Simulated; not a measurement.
Two structures of LaBi were relaxed with r2SCAN in a plane-wave code, without spin polarisation or spin-orbit coupling; one or both may be hypothetical. The rocksalt (Fm-3m) cell is metallic, which makes its energy uncertain on these meshes, by up to tens of meV an atom. The CsCl type (Pm-3m) cell is metallic, which makes its energy uncertain on these meshes, by up to tens of meV an atom.

- rocksalt (Fm-3m): space group Fm-3m (No. 225), cubic; conventional cell a = 6.660 Å, 36.93 Å³ an atom. La has 6 Bi at 3.33 Å; Bi has 6 La at 3.33 Å.
- CsCl type (Pm-3m): space group Pm-3m (No. 221), cubic; conventional cell a = 4.049 Å, 33.18 Å³ an atom. La is surrounded by 8 Bi at 3.51 Å; Bi is surrounded by 8 La at 3.51 Å.

The second lies 306 meV an atom above the first.

Problem. Which of the two does pressure favour?

Solution. The denser one, CsCl type (Pm-3m): its volume is smaller by 36.93 − 33.18 = 3.75 Å³ an atom (10.2 %), so its enthalpy H = E + PV rises more slowly.

Problem. Estimate the pressure at which their enthalpies meet, taking both as rigid.

Solution. P ≈ ΔE/ΔV = 306 meV/3.75 Å³ = 81.6 meV/Å³, and 1 meV/Å³ is 0.16022 GPa: P ≈ 13.1 GPa. It is an estimate: the open phase usually compresses more, which shrinks ΔV and raises the pressure, and barriers, vibrations and other phases are left out.

Problem. What does the energy difference amount to in temperature?

Solution. ΔE/k_B = 306/0.08617 = 3551 K, or 11.8 times k_B T at 300 K (a scale, not a transition temperature); as a molar quantity, 29.5 kJ per mole of atoms.

Run times: 8 timed runs behind this (inputs of 2 atoms) needed 0.58 to 17 s of wall time each (median 3.4 s), on 2 to 4 threads of AMD EPYC (Zen 3) or Intel Xeon 6975P-C (Granite Rapids). Among them: r2SCAN single point (2 runs), 0.97 to 7.2 s each; r2SCAN relaxation (2 runs), 2.1 to 17 s each. The times give a sense of scale, and aren't a controlled comparison. The hosts were shared, so the times are rough. The program was a development build.
